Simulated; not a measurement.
# Dielectric response of BaZrO3 (001), ZrO2 faces films

Wanted: ε of perovskite BaZrO3 (001), ZrO2 faces by finite fields on slabs, and the band edges against the vacuum where run.

Main program and level: unnamed code; plane-wave DFT, LDA, built-in PAW.

**1. The starting structure**

The cell holds 13 atoms: 3 Zr, 8 O and 2 Ba. Cell: a = 4.190 Å, b = 4.190 Å, c = 26.380 Å, α = 90.0°, β = 90.0°, γ = 90.0°. It derives from BaZrO3 (perovskite BaZrO3). Vacuum lies along c.

**2. Relaxing the slab, 13 atoms, units 2**

The structure is relaxed first, because levels and dipoles at a surface follow the positions of the outer atoms.

File input.yaml:

```yaml
crystal:
  lattice:
    - [4.19, 0.0, 0.0]
    - [0.0, 4.19, 0.0]
    - [0.0, 0.0, 26.38]
  atoms:
    - { symbol: Zr, position: [0.5, 0.5, 0.3411675512] }
    - { symbol: O, position: [0.0, 0.5, 0.3411675512] }
    - { symbol: O, position: [0.5, 0.0, 0.3411675512] }
    - { symbol: Ba, position: [0.0, 0.0, 0.4205837756] }
    - { symbol: O, position: [0.5, 0.5, 0.4205837756] }
    - { symbol: Zr, position: [0.5, 0.5, 0.5] }
    - { symbol: O, position: [0.0, 0.5, 0.5] }
    - { symbol: O, position: [0.5, 0.0, 0.5] }
    - { symbol: Ba, position: [0.0, 0.0, 0.5794162244] }
    - { symbol: O, position: [0.5, 0.5, 0.5794162244] }
    - { symbol: Zr, position: [0.5, 0.5, 0.6588324488] }
    - { symbol: O, position: [0.0, 0.5, 0.6588324488] }
    - { symbol: O, position: [0.5, 0.0, 0.6588324488] }
kpoints:
  mp_grid: { grid: [6, 6, 1] }
hamiltonian:
  xc: lda
scf:
  occupations: { method: fixed }
  convergence: { dr2_threshold: 1.0e-09 }
efield:
  axis: 3
  dipole_correction: true
  ramp_position: 0.97
  ramp_width: 0.06
relax:
  f_tol: 0.003
  max_steps: 100
output:
  eigenvalues: true
  write_potential: true
  write_density: true
  volumetric_format: npy
```

Launch:

```
$ dft run input.yaml --threads 4 --pin off --max-ram 12288MiB --backend cpu --events-out ev --progress --plain --runs-dir out
```

Numbers of over 12 decimals in the logs are rounded to 6 here.

Log:

```text
Engine: dft, aarch64-unknown-linux-gnu
Pseudopotentials: kind: paw
Pseudopotential: Zr, paw, valence charge 12, recommended cutoff 420 eV (normal), Zr.paw
Pseudopotential: O, paw, valence charge 6, recommended cutoff 420 eV (normal), O.paw
Pseudopotential: Ba, paw, valence charge 10, recommended cutoff 420 eV (normal), Ba.paw
Functional definition: SPW92
  exchange = slater_x
  correlation = pw_c
Crystal: 13 atoms, lattice volume = 463.130 Å³
Basis set: ecut = 420 eV, 8917 PW (Γ)
Bands: 65, of which v1, the nominal top of the filled ones, is band 52 counted from 1 (51 counted from 0)
Symmetry: 8 space group operations
k-points: 10 of 36
Non-local potential: Zr, projectors of the file, l = 0: 3, l = 1: 2, l = 2: 2, l = 3: 2
Non-local potential: O, projectors of the file, l = 0: 2, l = 1: 2, l = 2: 1
Non-local potential: Ba, projectors of the file, l = 0: 3, l = 1: 2, l = 2: 2, l = 3: 2
PAW form: soft (Blöchl's): semilocal exchange-correlation on the pseudo side does not see the compensation charge
PAW frozen core: Zr, regenerated for the run's functional, and the local potential with it (the file was generated under x = pbe(κ = 0.804, μ = 0.219515), c = pbe(β = 0.066725))
PAW frozen core: O, regenerated for the run's functional, and the local potential with it (the file was generated under x = pbe(κ = 0.804, μ = 0.219515), c = pbe(β = 0.066725))
PAW frozen core: Ba, regenerated for the run's functional, and the local potential with it (the file was generated under x = pbe(κ = 0.804, μ = 0.219515), c = pbe(β = 0.066725))
PAW one-centre angular grid: Zr, 590 points (default); XC on 64 Gauss nodes
PAW one-centre angular grid: O, 110 points (default); XC on 64 Gauss nodes
PAW one-centre angular grid: Ba, 194 points (default); XC on 64 Gauss nodes
Initial density: superposition of atomic densities (neutral atoms: chi_scale 0, normalization atom), corrected by the library's trained network
Initial wavefunctions: pseudopotential atomic-orbital guess
Functional: x = slater, c = lda
SCF iter   1: F=—  HF=-28254.944549 eV  |F-HF|=—  |Δ(HF+E_count)|=         —  Δρ=1.05e-2  dr2=4.87e-1  ethr=1.77e-3  p=0.000 e·Å  D=7.37e-14 V/Å  ΔV_dip=-0.00 eV  dr2_dipole=1.93e-11  V_vac-E_F(+/−)=4.43/4.43 eV  ⟨swp⟩=6.1  Hψ=2601  notcnv=0  defer=96
efield: sawtooth ramp at fractional position 0.9700 (set: `efield.ramp_position`, or a place that a band, a saddle search or an elastic batch's reference lends), width 0.0600; the density the first Hamiltonian is built on has a dipole p = 0.000 e·Å; the dipole correction subtracts the counter field D = 7.37e-14 V/Å, which shifts the + side's vacuum level by -0.00 eV against the − side's; the planar-averaged density in the ramp window peaks in size at 6.5e-6 e/Å³
preconditioner: auto → Resta (q_TF=auto, 2.127 Å⁻¹)  ε∞=2.9  [insulator: Δε(μ)=2.120 eV  Ē_g=10.935 eV  n_scr=72 (ndim 8)  ℏωp=15.0 eV  f_vac=0.560  ε∞_Penn≈2.9  vacuum switching on, ρ_ref=8.7e-3 e/Å³]
SCF iter   2: F=—  HF=-28254.865712 eV  |F-HF|=—  |Δ(HF+E_count)|=   7.88e-2  Δρ=5.91e-3  dr2=1.15e-1  ethr=4.68e-4  p=0.000 e·Å  D=1.27e-6 V/Å  ΔV_dip=-0.00 eV  dr2_dipole=1.53e-12  V_vac-E_F(+/−)=4.81/4.81 eV  ⟨swp⟩=2.2  Hψ=1151  notcnv=0  defer=108
density mixer auto → msr1: gapped (density of states about μ 0.01 of a free-electron gas's, 72 screened modes)
SCF iter   3: F=—  HF=-28254.839217 eV  |F-HF|=—  |Δ(HF+E_count)|=   2.65e-2  Δρ=1.42e-3  dr2=5.50e-3  ethr=1.11e-4  p=0.000 e·Å  D=1.06e-6 V/Å  ΔV_dip=-0.00 eV  dr2_dipole=3.08e-13  V_vac-E_F(+/−)=4.67/4.67 eV  ⟨swp⟩=2.2  Hψ=983  notcnv=0  defer=108
SCF iter   4: F=—  HF=-28254.838397 eV  |F-HF|=—  |Δ(HF+E_count)|=   8.20e-4  Δρ=5.56e-4  dr2=1.20e-3  ethr=5.29e-6  p=0.000 e·Å  D=3.21e-7 V/Å  ΔV_dip=-0.00 eV  dr2_dipole=1.00e-12  V_vac-E_F(+/−)=4.71/4.71 eV  ⟨swp⟩=2.9  Hψ=971  notcnv=0  defer=109
SCF iter   5: F=—  HF=-28254.838158 eV  |F-HF|=—  |Δ(HF+E_count)|=   2.39e-4  Δρ=1.28e-4  dr2=5.97e-5  ethr=1.16e-6  p=0.000 e·Å  D=1.80e-7 V/Å  ΔV_dip=-0.00 eV  dr2_dipole=2.29e-16  V_vac-E_F(+/−)=4.71/4.71 eV  ⟨swp⟩=2.0  Hψ=974  notcnv=0  defer=109
SCF iter   6: F=—  HF=-28254.838149 eV  |F-HF|=—  |Δ(HF+E_count)|=   9.41e-6  Δρ=3.13e-5  dr2=4.62e-6  ethr=5.74e-8  p=0.000 e·Å  D=1.38e-7 V/Å  ΔV_dip=-0.00 eV  dr2_dipole=1.40e-13  V_vac-E_F(+/−)=4.71/4.71 eV  ⟨swp⟩=2.0  Hψ=1036  notcnv=0  defer=102
SCF iter   7: F=—  HF=-28254.838019 eV  |F-HF|=—  |Δ(HF+E_count)|=   1.30e-4  Δρ=2.03e-5  dr2=1.92e-6  ethr=4.44e-9  p=0.000 e·Å  D=2.45e-8 V/Å  ΔV_dip=-0.00 eV  dr2_dipole=6.72e-14  V_vac-E_F(+/−)=4.71/4.71 eV  ⟨swp⟩=2.0  Hψ=1090  notcnv=0  defer=99
SCF iter   8: F=—  HF=-28254.838019 eV  |F-HF|=—  |Δ(HF+E_count)|=   1.35e-8  Δρ=9.70e-6  dr2=4.57e-7  ethr=1.85e-9  p=0.000 e·Å  D=4.36e-8 V/Å  ΔV_dip=-0.00 eV  dr2_dipole=5.38e-15  V_vac-E_F(+/−)=4.72/4.72 eV  ⟨swp⟩=2.0  Hψ=947  notcnv=0  defer=98
SCF iter   9: F=—  HF=-28254.838019 eV  |F-HF|=—  |Δ(HF+E_count)|=   2.35e-8  Δρ=2.92e-6  dr2=4.53e-8  ethr=4.39e-10  p=0.000 e·Å  D=3.94e-8 V/Å  ΔV_dip=-0.00 eV  dr2_dipole=3.26e-15  V_vac-E_F(+/−)=4.72/4.72 eV  ⟨swp⟩=2.0  Hψ=847  notcnv=0  defer=99
SCF iter  10: F=—  HF=-28254.838019 eV  |F-HF|=—  |Δ(HF+E_count)|=   6.63e-9  Δρ=4.60e-7  dr2=1.93e-9  ethr=4.35e-11  p=0.000 e·Å  D=2.08e-8 V/Å  ΔV_dip=-0.00 eV  dr2_dipole=1.54e-14  V_vac-E_F(+/−)=4.72/4.72 eV  ⟨swp⟩=2.0  Hψ=992  notcnv=0  defer=99
SCF iter  11: F=-28254.838019 eV  HF=-28254.838019 eV  |F-HF|=2.44e-10  |Δ(HF+E_count)|=  5.82e-11  Δρ=2.38e-7  dr2=2.80e-10  ethr=1.00e-12  p=-0.000 e·Å  D=-1.41e-8 V/Å  ΔV_dip=0.00 eV  dr2_dipole=1.84e-14  V_vac-E_F(+/−)=4.72/4.72 eV  ⟨swp⟩=24.6  Hψ=5844  notcnv=0
SCF 1 converged in 11 iterations: F = -28254.838019 eV  dr2 = 2.80e-10
  greatest PAW one-centre occupation: 0.997 electrons in one spin orbital (limit 2), on the Zr atom at site 5 (counted from 0), in its partial waves of l = 0
relax step   1: F+E_penalty+E_count = -28254.83801898 eV  Δ(F+E_penalty+E_count) = +0.000e0 eV  max|allowed force component| = 1.878e0 eV/Å  Δτ_max = 0.0000 Å  (11 SCF iters, accepted)
Initial density: handed on by an earlier stage of this run
Initial wavefunctions: those handed on with the density
iter 1 solved again at ethr=5.58e-4 eV; its pass at ethr=3.10e-3 eV (dr2=5.80e-1 eV) is discarded
SCF iter   1: F=—  HF=-28255.213455 eV  |F-HF|=—  |Δ(HF+E_count)|=         —  Δρ=8.92e-3  dr2=5.88e-1  ethr=5.58e-4  p=-0.000 e·Å  D=-1.41e-8 V/Å  ΔV_dip=0.00 eV  dr2_dipole=2.37e-13  V_vac-E_F(+/−)=4.92/4.92 eV  ⟨swp⟩=1.4  Hψ=2651  notcnv=0  defer=85
[...]
efield: sawtooth ramp at fractional position 0.9700 (set: `efield.ramp_position`, or a place that a band, a saddle search or an elastic batch's reference lends), width 0.0600; the density the first Hamiltonian is built on has a dipole p = 0.000 e·Å; the dipole correction subtracts the counter field D = 1.42e-9 V/Å, which shifts the + side's vacuum level by -0.00 eV against the − side's; the planar-averaged density in the ramp window peaks in size at 3.6e-7 e/Å³
preconditioner: auto → Resta (q_TF=auto, 2.127 Å⁻¹)  ε∞=2.8  [insulator: Δε(μ)=2.745 eV  Ē_g=11.213 eV  n_scr=72 (ndim 8)  ℏωp=15.0 eV  f_vac=0.573  ε∞_Penn≈2.8  vacuum switching on, ρ_ref=9.1e-3 e/Å³]
SCF iter   2: F=—  HF=-28255.270796 eV  |F-HF|=—  |Δ(HF+E_count)|=   5.24e-5  Δρ=5.26e-5  dr2=1.67e-5  ethr=2.05e-7  p=-0.000 e·Å  D=-2.51e-9 V/Å  ΔV_dip=0.00 eV  dr2_dipole=1.73e-15  V_vac-E_F(+/−)=4.99/4.99 eV  ⟨swp⟩=2.0  Hψ=941  notcnv=0  defer=54  κ⁻¹=1.0e0(r=1)
density mixer auto → broyden: gapped, where msr1 would fit the directions that read negative (density of states about μ 0.01 of a free-electron gas's, 72 screened modes)
SCF iter   3: F=—  HF=-28255.270792 eV  |F-HF|=—  |Δ(HF+E_count)|=   3.70e-6  Δρ=2.72e-5  dr2=3.92e-6  ethr=1.61e-8  p=0.000 e·Å  D=5.65e-9 V/Å  ΔV_dip=-0.00 eV  dr2_dipole=4.10e-17  V_vac-E_F(+/−)=4.98/4.98 eV  ⟨swp⟩=2.0  Hψ=968  notcnv=0  defer=54  κ⁻¹=9.4e-2(r=2)
SCF iter   4: F=—  HF=-28255.270663 eV  |F-HF|=—  |Δ(HF+E_count)|=   1.29e-4  Δρ=9.17e-6  dr2=3.86e-7  ethr=3.77e-9  p=0.000 e·Å  D=7.44e-9 V/Å  ΔV_dip=-0.00 eV  dr2_dipole=1.81e-15  V_vac-E_F(+/−)=4.98/4.98 eV  ⟨swp⟩=2.0  Hψ=968  notcnv=0  defer=54  κ⁻¹=7.8e-3(r=3)
SCF iter   5: F=—  HF=-28255.270663 eV  |F-HF|=—  |Δ(HF+E_count)|=   7.55e-8  Δρ=2.93e-6  dr2=2.66e-8  ethr=3.71e-10  p=-0.000 e·Å  D=-5.42e-10 V/Å  ΔV_dip=0.00 eV  dr2_dipole=3.93e-15  V_vac-E_F(+/−)=4.98/4.98 eV  ⟨swp⟩=2.0  Hψ=1008  notcnv=0  defer=54  κ⁻¹=2.2e-4(r=4)
SCF iter   6: F=—  HF=-28255.270663 eV  |F-HF|=—  |Δ(HF+E_count)|=   3.23e-9  Δρ=1.16e-6  dr2=6.23e-9  ethr=2.56e-11  p=0.000 e·Å  D=1.35e-8 V/Å  ΔV_dip=-0.00 eV  dr2_dipole=6.83e-15  V_vac-E_F(+/−)=4.98/4.98 eV  ⟨swp⟩=2.0  Hψ=848  notcnv=0  defer=54  κ⁻¹=1.2e-4(r=5)
iter 7 did not close the SCF: its close was put off until two iterations running show no level that it waits for move by more than its bar (scf_convergence_deferred on its scf_iter line)
SCF iter   7: F=-28255.270663 eV  HF=-28255.270663 eV  |F-HF|=2.22e-10  |Δ(HF+E_count)|=  2.26e-10  Δρ=4.00e-7  dr2=4.97e-10  ethr=1.00e-12  p=0.000 e·Å  D=4.88e-9 V/Å  ΔV_dip=-0.00 eV  dr2_dipole=7.72e-16  V_vac-E_F(+/−)=4.98/4.98 eV  ⟨swp⟩=12.2  Hψ=4878  notcnv=0  κ⁻¹=2.6e-6(r=6)
iter 8 did not close the SCF: its close was put off until two iterations running show no level that it waits for move by more than its bar (scf_convergence_deferred on its scf_iter line)
SCF iter   8: F=-28255.270663 eV  HF=-28255.270663 eV  |F-HF|=7.28e-12  |Δ(HF+E_count)|=  2.04e-10  Δρ=1.17e-7  dr2=6.00e-11  ethr=1.00e-12  p=-0.000 e·Å  D=-3.50e-9 V/Å  ΔV_dip=0.00 eV  dr2_dipole=4.82e-16  V_vac-E_F(+/−)=4.98/4.98 eV  ⟨swp⟩=5.3  Hψ=3643  notcnv=0  κ⁻¹=3.8e-7(r=7)
SCF iter   9: F=-28255.270663 eV  HF=-28255.270663 eV  |F-HF|=1.09e-11  |Δ(HF+E_count)|=  4.37e-11  Δρ=5.31e-8  dr2=9.90e-12  ethr=1.00e-12  p=-0.000 e·Å  D=-8.48e-11 V/Å  ΔV_dip=0.00 eV  dr2_dipole=1.35e-19  V_vac-E_F(+/−)=4.98/4.98 eV  ⟨swp⟩=5.5  Hψ=3092  notcnv=0
SCF 7 converged in 9 iterations: F = -28255.270663 eV  dr2 = 9.90e-12
relax step   7: F+E_penalty+E_count = -28255.27066280 eV  Δ(F+E_penalty+E_count) = -5.531e-5 eV  max|allowed force component| = 2.509e-4 eV/Å  Δτ_max = 0.0018 Å  (9 SCF iters, accepted)
WARN: The output density's exchange-correlation potential varies sharply where the density is thin. Do not read a vacuum level from v_tot or v_xc, or from such a field of the output density. On a cell that repeats whose density bears no net charge and no dipole along the vacuum's axis use v_es (v_loc + v_h of the components); under efield.dipole_correction with no amplitude use v_es + v_field, which holds any externa [...]
SCF converged after 9 iterations
Stability not checked: this state was not tested for a lower state beside it, because the mixer in use, unlike msr1, does not test its closes by its own steps (another_mixer; see scf.mixing.algorithm and scf.lower_state_search)
Free energy (F): -28255.270663 eV
Harris-Foulkes:  -28255.270663 eV  (|F-HF|=1.09e-11)
Internal energy: -28255.270663 eV  (E = F + TS)
E sigma→0 (E₀):  -28255.270663 eV
Fermi energy:    0.857316 eV
Dipole field:    D = 0.000000 V/Å  (p = 0.000000 e·Å, saw-weighted, corrected)
Work function:   Φ+ = 4.9822 eV   Φ− = 4.9821 eV
Levels:          The Fermi level and band energies are counted from a zero that moves with the ramp; work functions are not
--- Per-component energies (eV) ---
  E_band       = -1246.566438
  E_kinetic    = 2739.262720
  E_local      = -95501.945698  (includes V_loc(G=0)·N_el)
  E_nonlocal   = 759.236580
  E_hartree    = 46485.746690
  E_xc         = -1402.314498
  E_vxc        = -1598.512150  (∫ρ·V_xc dr)
  E_paw        = -19835.364522  (= ΣΔE_a)
  E_vpaw       = -616.120923  (= ΣTr[D̂ρ^β])
  E_aug_tail   = 0.020137  (compensation charges beyond the density's cutoff)
  E_efield     = 0.000000  (sawtooth field / dipole correction)
  E_vefield    = -0.000000  (∫n·V_field dr)
  E_ewald      = 38497.636322
  E_core_change = 2.451606  (= ΣΔE_core)
  E_smearing   = -0.000000  (= −TS)
  E_closure    = -0.000000  (closes the sum)
  Σ components = -28255.270663   (vs F -28255.270663, Δ=0.00e0)
--- Forces (eV/Å), atoms counted from 1 ---
  atom   1  Zr     0.00000000     0.00000000     0.00011597
  atom   2  O     -0.00000000     0.00000000     0.00016143
  atom   3  O      0.00000000     0.00000000     0.00016143
  atom   4  Ba    -0.00000000    -0.00000000    -0.00018956
  atom   5  O     -0.00000000     0.00000000    -0.00025091
  atom   6  Zr     0.00000000    -0.00000000     0.00000005
  atom   7  O     -0.00000000     0.00000000    -0.00000004
  atom   8  O     -0.00000000     0.00000000    -0.00000004
  atom   9  Ba     0.00000000     0.00000000     0.00018959
  atom  10  O      0.00000000    -0.00000000     0.00025089
  atom  11  Zr    -0.00000000    -0.00000000    -0.00011603
  atom  12  O      0.00000000    -0.00000000    -0.00016139
  atom  13  O     -0.00000000    -0.00000000    -0.00016139
  max |Σ_I F_I| component: 5.32e-9 eV/Å
--- Band table (eV; the first three rows and the last of 10) ---
  k-point 0: bands = [... 48 lower, 0.3675, 0.3675, 0.3910, 0.3910, 3.6055, 3.6055, 3.6099, 3.8393, ... 9 higher]
  k-point 1: bands = [... 48 lower, -0.0424, -0.0058, 0.1939, 0.2179, 3.6530, 4.1629, 4.2173, 4.4300, ... 9 higher]
  k-point 2: bands = [... 48 lower, -0.0568, -0.0283, 0.0077, 0.0409, 3.7681, 4.5906, 4.9595, 5.1075, ... 9 higher]
  k-point 9: bands = [... 48 lower, 0.1143, 0.5170, 0.8549, 0.8573, 5.7062, 5.9575, 5.9910, 5.9910, ... 9 higher]
--- Relaxed structure (7 steps of the walk, 6 accepted, 0 SCFs on fresh bases) ---
  F+E_penalty+E_count = -28255.27066280 eV   max|allowed force component| = 2.509e-4 eV/Å
  atoms:
    - { symbol: Zr, position: [0.5, 0.5, 0.347773] }
    - { symbol: O, position: [7.886617210786885e-18, 0.5, 0.347615] }
    - { symbol: O, position: [0.5, 0, 0.347615] }
    - { symbol: Ba, position: [-2.1969411046305537e-18, 0, 0.418788] }
    - { symbol: O, position: [0.5, 0.5, 0.421576] }
    - { symbol: Zr, position: [0.5, 0.5, 0.500000] }
    - { symbol: O, position: [0, 0.5, 0.500000] }
    - { symbol: O, position: [0.5, 0, 0.500000] }
    - { symbol: Ba, position: [2.1969409765881362e-18, 0, 0.581212] }
    - { symbol: O, position: [0.5, 0.5, 0.578424] }
    - { symbol: Zr, position: [0.5, 0.5, 0.652227] }
    - { symbol: O, position: [-7.88661747028692e-18, 0.5, 0.652385] }
    - { symbol: O, position: [0.5, 0, 0.652385] }
```

Run time: 76 s. Hardware: 4 threads of Arm Neoverse V1, shared host; peak memory 1 GiB.

Step by step:

```csv
step,energy less that of the first step (eV),largest force component (eV/Å)
1,0.0000,1.8783
2,-0.2287,1.6555
3,-0.1647,3.1390
4,-0.4128,0.2599
5,-0.4317,0.0852
6,-0.4326,0.0281
7,-0.4326,0.0003
```

Relaxation step 3 was tried and not accepted.

The run keeps the 8 symmetry operations that it works with, so distortions that break them were not tested.

The atoms that moved most (Å):

```
atom     dx     dy      dz  length
 Zr1  0.000  0.000   0.174   0.174
Zr11  0.000  0.000  -0.174   0.174
 O12  0.000  0.000  -0.170   0.170
 O13  0.000  0.000  -0.170   0.170
  O3  0.000  0.000   0.170   0.170
  O2  0.000  0.000   0.170   0.170
 Ba4  0.000  0.000  -0.047   0.047
 Ba9  0.000  0.000   0.047   0.047
```

This step gave:

- gap on the k-mesh: 2.748 eV
- dipole along the normal: 6.14e-10 e·Å
- ionisation energy, upper face: 4.982 eV
- electron affinity, upper face: 2.234 eV

Running mean over 4.19 Å of the planar mean; the ramp of the sawtooth is left out. Electron's electrostatic potential energy less the highest filled level against z:

```
z (Å)  electron's electrostatic potential energy less the highest filled level (eV)
  3.5                                                                          4.98
  4.0                                                                          4.98
  4.5                                                                          4.98
  5.0                                                                          4.98
  5.5                                                                          4.95
  6.0                                                                          4.86
  6.5                                                                          4.42
  7.0                                                                          2.88
  7.5                                                                         0.994
  8.0                                                                        0.0125
  8.5                                                                        -0.888
  9.0                                                                         -2.35
  9.5                                                                         -3.77
 10.0                                                                         -4.48
 10.5                                                                         -4.89
 11.0                                                                         -5.41
 11.5                                                                         -5.36
 12.0                                                                         -4.94
 12.5                                                                         -4.74
 13.0                                                                         -4.68
 13.5                                                                         -4.69
 14.0                                                                         -4.78
 14.5                                                                         -5.02
 15.0                                                                         -5.44
 15.5                                                                         -5.31
 16.0                                                                         -4.78
 16.5                                                                         -4.37
 17.0                                                                         -3.49
 17.5                                                                         -1.97
 18.0                                                                        -0.629
 18.5                                                                         0.193
 19.0                                                                          1.38
 19.5                                                                          3.35
 20.0                                                                          4.60
 20.5                                                                          4.90
 21.0                                                                          4.96
 21.5                                                                          4.98
 22.0                                                                          4.98
 22.5                                                                          4.98
 23.0                                                                          4.98
```

The relaxation took 7 steps and lowered the energy by 0.43 eV; the largest force on the free atoms ends at 2.5e-4 eV/Å.

The gap is 2.75 eV, with the valence edge 4.98 eV and the conduction edge 2.23 eV under the upper vacuum level.

[end of part 1 of 4]

[Logs are printed without paths, hosts, clocks, repeated set-up lines and the standing remarks that a program may print on its own settings, such as how far it seeks lower states.]

[Hosts, paths, dates, database ids (printed as entryN), source tags and the programs' standing remarks are cut or masked in the printed files.]

[Maps of the electrostatic potential energy from the program leave out the sawtooth potential of an applied field or a dipole correction, so their vacuum need not be flat; planar profiles and work functions include it.]
